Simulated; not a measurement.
**PdTe2: the band gap up the ladder of functionals**

The task here is to estimate one member of a computed series from the others.

Code: an electronic-structure code. PAW datasets, plane waves. The cell comes from a prototype generator: it can be a known phase or a hypothetical one. Spin polarisation is off.

**The cell**

The cell was relaxed beforehand with r2SCAN.

The sheet's in-plane cell has a = 3.988 Å, b = 3.988 Å (γ = 120.0°), and its outermost atoms lie 2.78 Å apart along the normal. Pd has 6 Te at 2.69 Å; Te has 3 Pd at 2.69 Å.

Coordinates:

```cif
data_structure
_symmetry_space_group_name_H-M 'P 1'
_symmetry_Int_Tables_number 1
_cell_length_a 3.9876
_cell_length_b 3.9876
_cell_length_c 30.6185
_cell_angle_alpha 90.000
_cell_angle_beta 90.000
_cell_angle_gamma 120.000
_cell_volume 421.63
loop_
_atom_site_label
_atom_site_type_symbol
_atom_site_fract_x
_atom_site_fract_y
_atom_site_fract_z
_atom_site_occupancy
Pd1 Pd 0.00000 0.00000 0.29394 1
Te1 Te 0.33333 0.66667 0.33937 1
Te2 Te 0.66667 0.33333 0.24852 1
```
The sheet repeats along a and b alone.

The first run:

input.yaml reads:

```yaml
crystal:
  lattice:
    - [3.9875914662, 0.0, 0.0]
    - [-1.9937957331, 3.4533555097, 0.0]
    - [0.0, 0.0, 30.6184551592]
  atoms:
    - { symbol: Pd, position: [0.0, 0.0, 0.2939403687] }
    - { symbol: Te, position: [0.3333333333, 0.6666666667, 0.3393655296] }
    - { symbol: Te, position: [0.6666666667, 0.3333333333, 0.2485152079] }
  periodic: [true, true, false]
kpoints:
  mp_grid: { grid: [12, 12, 1] }
  band_path:
    path:
      - [0, 0, 0]
      - [0.5, 0, 0]
      - [0.3333333333333, 0.3333333333333, 0]
      - [0, 0, 0]
    npoints: 10
hamiltonian:
  xc: pbe
scf:
  occupations: { method: fermi_dirac, width: 0.02 }
  n_extra_bands: 4
output:
  forces: true
  stress: true
  eigenvalues: true
```

Started as:

```sh
> dft run input.yaml --threads 2 --pin off --max-ram 29491MiB --backend cpu --events-out ev --progress --plain --runs-dir out
```

Steps of the session up to this table: PBE band path; r2SCAN at the same geometry; HSE06 at the same geometry; PBE+SOC at the same geometry; PBE0 at the same geometry; LDA; Single point with HSE06+SOC; r2SCANh; r2SCAN0 at the same geometry.

One table of the session follows, with a row left open; its other results are not shown here.

```
    level  gap (eV)
      PBE      0.22
   r2SCAN      0.33
    HSE06         ?
  PBE+SOC     -0.13
     PBE0      1.02
      LDA      0.17
HSE06+SOC      0.10
  r2SCANh      0.63
  r2SCAN0      1.11
```

Q: Estimate the row for HSE06 from the others.

**Answer.** gap (eV): 0.49. In the column «gap (eV)» it lies between r2SCAN (0.33) and r2SCANh (0.63).

Meshes: PBE 12×12×1, r2SCAN 12×12×1, HSE06 6×6×1, PBE+SOC 12×12×1, PBE0 6×6×1, LDA 12×12×1, HSE06+SOC 6×6×1, r2SCANh 6×6×1, r2SCAN0 6×6×1

In words: PBE+SOC gives the least gap, -0.13 eV, and r2SCAN0 the largest, 1.11 eV. Against HSE06, PBE is short by 0.27 eV, at 45 % of it, and r2SCAN 67 %. PBE0 lies 0.52 eV above HSE06, which differs from it by screening the long-range exchange.

Caveats from the session: Warnings in the runs' records: stress exchange threshold loose, stress scf threshold loose, xc potential rough in thin density.

Time and hardware: 9 timed runs behind this (inputs of 3 atoms) took 7 s to 3.2 min of wall time each (median 68 s), on 2 threads of AMD EPYC 7R13 (Zen 3), plus one NVIDIA H100 GPU for 6 of the runs. Of these: LDA single point, 7 s on 2 threads; PBE band structure, 9.5 s on 2 threads; r2SCAN single point, 19 s on 2 threads; PBE0 single point, 77 s on one NVIDIA H100 GPU, with 2 threads; r2SCANh single point, 2 min on one NVIDIA H100 GPU, with 2 threads; r2SCAN0 single point, 2.1 min on one NVIDIA H100 GPU, with 2 threads. Each time covers all that its run computed. The hosts were shared, and the program was a development build.
